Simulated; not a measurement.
LaAs (honeycomb monolayer) at its r2SCAN geometry, run in a PAW code at 3 levels of theory. (Calculated; non-magnetic; the phase may be known or hypothetical.)

The PBE+SOC input:
```yaml
crystal:
  lattice:
    - [4.9471038796, 0.0, 0.0]
    - [-2.4735519398, 4.2843176349, 0.0]
    - [0.0, 0.0, 24.6]
  atoms:
    - { symbol: La, position: [0.3333333333, 0.6666666667, 0.3332890364] }
    - { symbol: As, position: [0.6666666667, 0.3333333333, 0.3333776303] }
  periodic: [true, true, false]
kpoints:
  mp_grid: { grid: [6, 6, 1] }
  band_path:
    path: [[0.0, 0.0, 0.0], [0.5, 0.0, 0.0], [0.3333333333, 0.3333333333, 0.0]]
    npoints: 1
hamiltonian:
  xc: pbe
scf:
  occupations: { method: fermi_dirac, width: 0.02 }
  n_extra_bands: 8
magnetization:
  noncollinear: true
  spin_orbit: true
output:
  forces: true
  stress: true
  eigenvalues: true
```

Main results, then, where recorded, the levels near the gap in eV from the Fermi energy (columns number the bands from 0), one row a point of the path (Γ, M, K):
```
Crystal: 2 atoms, lattice volume = 521.396 Å³
Symmetry: 6 space group operations + 6 with time reversal
Magnetic group: BNS 156.50 (UNI 1280)
```
```
Basis set: ecut = 420 eV, 10193 PW (Γ)
k-points: 7 of 36 (time reversal used)
SCF 1 converged in 10 iterations: F = -11112.636541 eV  dr2 = 7.62e-9
Free energy (F): -11112.636541 eV
Fermi energy:    -3.072553 eV
--- 2D stress c σ (N/m, compression-positive) ---
        0.077822       0.000000       0.000000
        0.000000       0.077822       0.000000
        0.000000       0.000000       0.000000
  P = ½ c Tr σ = 0.0778 N/m
```
```tsv
band_20	band_21	band_22	band_23	band_24	band_25	band_26	band_27	band_28	band_29	band_30	band_31
-2.054	-2.054	-1.954	-1.954	-1.063	-1.063	0.585	0.585	1.385	1.385	1.406	1.406
-1.945	-1.945	-1.459	-1.459	-0.794	-0.794	1.234	1.234	1.344	1.344	1.385	1.385
-1.896	-1.765	-1.456	-1.450	-0.701	-0.585	0.882	0.985	1.004	1.040	1.360	1.416
```

With PBE+SOC the valence top lies at K and the conduction bottom at Γ, 1.17 eV higher; the smallest vertical gap, at K, is 1.47 eV.

r2SCAN. Against the first input these blocks differ (the band path and keys that only write files left aside):
```yaml
hamiltonian:
  xc: r2scan
scf:
  occupations: { method: fixed }
  n_extra_bands: 4
```
(magnetization left out)

```
Basis set: ecut = 500 eV, 13115 PW (Γ)
k-points: 7 of 36 (time reversal used)
SCF 1 converged in 7 iterations: F = -11130.576471 eV  dr2 = 4.90e-8
Free energy (F): -11130.576471 eV
Fermi energy:    -3.849887 eV
--- 2D stress c σ (N/m, compression-positive) ---
       -0.002660       0.000000       0.000000
        0.000000      -0.002660       0.000000
        0.000000       0.000000       0.000000
  P = ½ c Tr σ = -0.0027 N/m
```
```tsv
band_10	band_11	band_12	band_13	band_14	band_15
-1.426	-1.426	-0.449	1.619	2.512	2.592
-1.319	-0.839	-0.162	2.229	2.468	2.556
-1.208	-0.835	0.000	1.833	1.960	2.579
```

r2SCAN gives an indirect gap of 1.62 eV, from K to Γ; the least direct gap is 1.83 eV at K. The mean stress is close to zero (0.00 N/m).

Question: In the first input these blocks are replaced (the band path and keys that only write files left aside):
```yaml
hamiltonian:
  xc: pbe0
scf:
  occupations: { method: fixed }
  n_extra_bands: 4
```
(magnetization left out)
What comes out?

Answer:
```
Basis set: ecut = 420 eV, 10193 PW (Γ)
k-points: 7 of 36 (time reversal used)
SCF 1 stopped early in 4 iterations: F = -11107.193762 eV  dr2 = 1.12e-4
Exchange kernel: α = 0.2500, full range, Wigner–Seitz truncation, v(0) = 24295.5532 eV·Å³, q-mesh 6×6×1
SCF 2 stopped early in 9 iterations: F = -11111.888811 eV  dr2 = 1.97e-6
hybrid outer 1: dexx = +3.725e-2 eV, tail = 1.36e-4 eV
SCF 3 converged in 7 iterations: F = -11111.888949 eV  dr2 = 1.87e-9
hybrid outer 2: dexx = +3.668e-6 eV, tail = 1.05e-7 eV, Δε = 3.55e-3 eV, ΔF = 1.21e-3 eV/Å
SCF 4 converged in 2 iterations: F = -11111.888949 eV  dr2 = 1.23e-9
hybrid outer 3: dexx = +2.431e-9 eV, tail = 2.56e-9 eV, Δε = 1.07e-4 eV, ΔF = 8.82e-5 eV/Å
Free energy (F): -11111.888949 eV
Fermi energy:    -4.571796 eV
--- 2D stress c σ (N/m, compression-positive) ---
       -0.099673       0.000000       0.000000
        0.000000      -0.099673       0.000000
        0.000000       0.000000       0.000000
  P = ½ c Tr σ = -0.0997 N/m
```
```tsv
band_10	band_11	band_12	band_13	band_14	band_15
-1.531	-1.531	-0.327	2.658	4.203	4.203
-1.422	-0.768	-0.118	3.491	3.795	3.822
-1.242	-0.760	0.000	2.876	3.055	3.768
```
PBE0 gives an indirect gap of 2.66 eV, from K to Γ; the least direct gap is 2.88 eV at K. The mean stress, -0.1 N/m, is small, and the program warns that its thresholds are loose for a hybrid's stress.

Totals of different functionals, or with and without spin-orbit coupling, can't be compared.

Only the levels marked +SOC include spin-orbit coupling.
